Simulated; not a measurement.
# C, before and after

A trial structure of C was built thus: 5-connected net of one element (I4/mmm, No. 139). Its size is a rough estimate.

start.cif

```cif
data_structure
_symmetry_space_group_name_H-M 'P 1'
_symmetry_Int_Tables_number 1
_cell_length_a 2.3415
_cell_length_b 2.3415
_cell_length_c 2.3415
_cell_angle_alpha 123.612
_cell_angle_beta 123.612
_cell_angle_gamma 83.850
_cell_volume 8.53
loop_
_atom_site_label
_atom_site_type_symbol
_atom_site_fract_x
_atom_site_fract_y
_atom_site_fract_z
_atom_site_occupancy
C1 C 0.78650 0.78650 0.00000 1
C2 C 0.21350 0.21350 0.00000 1
```

Level of theory: DFT PBE, scalar-relativistic, plane waves, PAW. Cutoff 420 eV, Gaussian smearing, Γ-centred meshes. Cell and atoms relax first on a coarse mesh and then on a finer one. In between, the cell is made exact in the group found at 0.06 Å. In metals the finer mesh still leaves noise of several meV/atom or more. The steps can't lower the symmetry of their start. No spin polarisation in the relaxation; trial moments died out in a coarse test.

end.cif

```cif
data_structure
_symmetry_space_group_name_H-M 'P 1'
_symmetry_Int_Tables_number 1
_cell_length_a 2.6469
_cell_length_b 2.6469
_cell_length_c 2.6469
_cell_angle_alpha 126.925
_cell_angle_beta 126.925
_cell_angle_gamma 78.373
_cell_volume 11.48
loop_
_atom_site_label
_atom_site_type_symbol
_atom_site_fract_x
_atom_site_fract_y
_atom_site_fract_z
_atom_site_occupancy
C1 C 0.81706 0.81706 0.00000 1
C2 C 0.18294 0.18294 0.00000 1
```

The symmetry stays I4/mmm (No. 139). The volume per atom grows by 34.6 %, from 4.3 to 5.7 Å³. The shortest distance goes from 1.49 Å (C–C) to 1.50 Å (C–C). The ratio c/a of the conventional cell changes by a factor of 1.10. The energy falls by about 0.92 eV/atom (the start's value is from the coarse mesh).

```json
{
  "Volume per atom": "5.74 Å³",
  "Density": "3.48 g/cm³",
  "Energy over the standard state": "+1.99 eV/atom",
  "Gap on the 32×32×32 mesh of the 2-atom cell": "0 eV (a metal)"
}
```

Energies count from the standard state of C at the same level. It lies above the standard state, so it could only be metastable.

The last run used Gaussian smearing of 0.10 eV. The reference form of C is held partly by dispersion forces, which this level lacks. A structure relaxed within its symmetry needn't be a true minimum. In all, the 3 runs took 120 s on 1 thread of Arm Neoverse V1 (shared host). Another cell of C relaxed alike, in Fmmm, lies 1.99 eV/atom lower, so this cell isn't the stable form at this level.
